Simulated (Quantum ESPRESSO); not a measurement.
## TePd in Quantum ESPRESSO: the effect of functional

TePd:

```
Pd Te
1.0
     3.63109    0.00000    0.00000
     0.00000    3.63109    0.00000
     0.00000    0.00000    3.63109
Pd Te
1 1
Cartesian
  0.0000 0.0000 0.0000
  1.8155 1.8155 1.8155
```

Measurements of this composition are mostly on another form, of space group No. 194.

Alike in all runs:

* Program: Quantum ESPRESSO 7.5
* Task: single point
* Potentials or basis: unnamed-code NC SR PBE
* Cutoff: 1116 eV
* Density cutoff: 4463 eV
* k mesh: 5 × 5 × 5
* Occupations: gaussian, width 0.05 eV
* Spin: collinear spin, ferromagnetic start
* Starting moments: [2.0, 0.0] μB
* Hubbard terms: Pd d U = 4 eV

One run gave: pressure -14.2 GPa. Which functional did it use?
A. LDA
B. RPBE
C. PBEsol
D. revPBE
E. PW91

C.

```tsv
functional	pressure (GPa)
LDA	-16.1
PBEsol	-14.2
PBE	-10.1
revPBE	-8.5
RPBE	-8.0
PW91	-10.0
```

Caveats: the U is typed as a test and isn't derived for this compound; the potentials were made for another functional, which shifts forces and pressure (some runs).

Timing: 6 timed runs behind this (inputs of 2 atoms) took 21 to 30 s of wall time each (median 24 s), on 2 MPI ranks of Intel Xeon at 2.7 GHz. Of these: RPBE+U single point, 21 s; PW91+U single point, 30 s. Each time covers all that its run computed. The hosts were shared, so the times are rough.
